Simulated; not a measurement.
input.yaml

```yaml
crystal:
  lattice:
    - [5.2001482015, 0.0, 0.0]
    - [0.0, 5.2001482015, 0.0]
    - [0.0, 0.0, 5.2001482015]
  atoms:
    - { symbol: Cs, position: [0.0, 0.0, 0.0] }
hamiltonian:
  xc: revpbe
  pseudopotentials:
    kind: paw
    paw:
      Cs: "pseudopotentials/Cs.paw"
basis:
  ecutwfc: 420
  fft_grid_basis: typed
kpoints:
  mp_grid: { grid: [10, 10, 10], shift: [0, 0, 0] }
magnetization:
  spin_polarized: false
scf:
  occupations: { method: fermi_dirac, width: 0.1 }
```

and its output:

```
Engine: dft, x86_64-unknown-linux-gnu
Pseudopotentials: kind: paw
Pseudopotential: Cs, paw, valence charge 9, recommended cutoff 420 eV (normal) 
Functional definition: revPBE
  parameter kappa = 1.245
  parameter beta = 0.06672455060314922
  exchange = pbe_x(kappa = kappa, mu = beta*pi^2/3)
  correlation = pbe_c(beta = beta)
Crystal: 1 atoms, lattice volume = 140.620 Å³
Basis set: ecut = 420 eV, 2777 PW (Γ)
Bands: 9, of which v1, the nominal top of the filled ones, is band 5 counted from 1 (4 counted from 0)
Symmetry: 48 space group operations
Space group: Pm-3m (ITA 221), of the structure as read, at distance tolerance 5.2e-5 Å
k-points: 56 of 1000
Non-local potential: Cs, projectors of the file, l = 0: 3, l = 1: 2, l = 2: 2, l = 3: 2
PAW form: soft (Blöchl's): semilocal exchange-correlation on the pseudo side does not see the compensation charge
PAW frozen core: Cs, regenerated for the run's functional, and the local potential with it (the file was generated under x = pbe(κ = 0.804, μ = 0.2195149727645171), c = pbe(β = 0.06672455060314922))
PAW one-centre angular grid: Cs, 194 points (default); XC on 64 Gauss nodes
Initial density: superposition of atomic densities (neutral atoms: chi_scale 0, normalization atom), corrected by the library's trained network
Initial wavefunctions: pseudopotential atomic-orbital guess
Functional: x = revpbe(κ = 1.245, μ = 0.2195149727645171), c = pbe(β = 0.06672455060314922)
SCF iter   1: F=—  HF=-5677.579489 eV  |F-HF|=—  |Δ(HF+E_count)|=         —  Δρ=6.85e-4  dr2=6.14e-4  ethr=1.77e-3  ⟨swp⟩=6.2  Hψ=4153  notcnv=0
SCF iter   2: F=—  HF=-5677.580658 eV  |F-HF|=—  |Δ(HF+E_count)|=   1.17e-3  Δρ=4.31e-4  dr2=3.14e-4  ethr=6.82e-6  ⟨swp⟩=2.3  Hψ=1209  notcnv=0
SCF iter   3: F=—  HF=-5677.581340 eV  |F-HF|=—  |Δ(HF+E_count)|=   6.82e-4  Δρ=7.97e-5  dr2=3.55e-5  ethr=3.49e-6  ⟨swp⟩=2.0  Hψ=745  notcnv=0
SCF iter   4: F=—  HF=-5677.581364 eV  |F-HF|=—  |Δ(HF+E_count)|=   2.34e-5  Δρ=4.02e-5  dr2=1.08e-5  ethr=3.94e-7  ⟨swp⟩=1.6  Hψ=573  notcnv=0
SCF iter   5: F=—  HF=-5677.581366 eV  |F-HF|=—  |Δ(HF+E_count)|=   2.43e-6  Δρ=1.11e-5  dr2=6.00e-7  ethr=1.20e-7  ⟨swp⟩=1.7  Hψ=560  notcnv=0
SCF iter   6: F=-5677.581366 eV  HF=-5677.581366 eV  |F-HF|=8.82e-8  |Δ(HF+E_count)|=   3.64e-7  Δρ=4.71e-6  dr2=4.23e-8  ethr=1.11e-9  ⟨swp⟩=1.4  Hψ=1518  notcnv=0
SCF 1 converged in 6 iterations: F = -5677.581366 eV  dr2 = 4.23e-8
SCF converged after 6 iterations
Free energy (F): -5677.581366 eV
Harris-Foulkes:  -5677.581366 eV  (|F-HF|=8.82e-8)
Internal energy: -5677.541969 eV  (E = F + TS)
E sigma→0 (E₀):  -5677.561668 eV
Entropy (-TS):   -0.039397 eV (-39.397 meV/atom)
Fermi energy:    1.583872 eV
--- Per-component energies (eV) ---
  E_band       = -100.361107
  E_kinetic    = 140.642246
  E_local      = -440.850521  (includes V_loc(G=0)·N_el)
  E_nonlocal   = 29.801009
  E_hartree    = 157.366841
  E_xc         = -173.159823
  E_vxc        = -124.327218  (∫ρ·V_xc dr)
  E_paw        = -5073.107940  (= ΣΔE_a)
  E_vpaw       = -20.361912  (= ΣTr[D̂ρ^β])
  E_aug_tail   = -0.000001  (compensation charges beyond the density's cutoff)
  E_ewald      = -318.196922
  E_core_change = -0.036857  (= ΣΔE_core)
  E_smearing   = -0.039397  (= −TS)
  E_closure    = 0.000000  (closes the sum)
  Σ components = -5677.581366   (vs F -5677.581366, Δ=0.00e0)
```

Time and hardware: the run behind this took 1.7 s on 2 threads (processor not recorded). The program was a development build.
